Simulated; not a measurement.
LaOs$_{2}$: reading a single point

```yaml
crystal:
  lattice:
    - [0.00000, 3.93104, 3.93104]
    - [3.93104, 0.00000, 3.93104]
    - [3.93104, 3.93104, 0.00000]
  atoms:
    - { symbol: Os, position: [0.62500, 0.62500, 0.62500] }
    - { symbol: Os, position: [0.12500, 0.62500, 0.62500] }
    - { symbol: Os, position: [0.62500, 0.62500, 0.12500] }
    - { symbol: Os, position: [0.62500, 0.12500, 0.62500] }
    - { symbol: La, position: [0.00000, 0.00000, 0.00000] }
    - { symbol: La, position: [0.25000, 0.25000, 0.25000] }
```

The numbers come from plane-wave PAW DFT: PBE, no spin polarisation, 420 eV, 8×8×8 Γ-centred k points, gaussian occupations (width 0.1177 eV). Nothing was relaxed.

Stress: The pressure is -6.9 GPa (compression positive), so with the atoms held at these fractions the cell would first shrink.
Charges: Bader charges in e: La +1.36, Os -0.68. In the mean La gives up most and Os takes most.
Electronic structure: It is a metal, with about 8.6 states/eV a cell as the mean within 0.25 eV of the Fermi level, mostly Os d (83 %).
Formation energy: 0.01 eV an atom against the elements' usual phases (free molecules for gases, crystals otherwise, with no correction for O₂ or N₂), too near zero to call. Relaxing would lower it.
Contacts: Os–Os at 2.78 Å: least valence density 0.41 e/Å³ and ELF 0.37 there. Os–La at 3.26 Å: least valence density 0.19 e/Å³ and ELF 0.15 there. La–La at 3.40 Å: least valence density 0.10 e/Å³ and ELF 0.04 there. These are pseudo-fields; inside the PAW spheres they differ from the all-electron ones.

Origin: a known structure type with other elements, at an estimated volume, so it need not be a known compound. Caveats: many states at the Fermi level without spin polarisation, so a magnetic state may lie lower; f levels without a U or exact exchange are poorly placed.

Run time: the run behind this (6 atoms in its input) took 43 s of wall time on one thread (processor not recorded). The program was a development build.
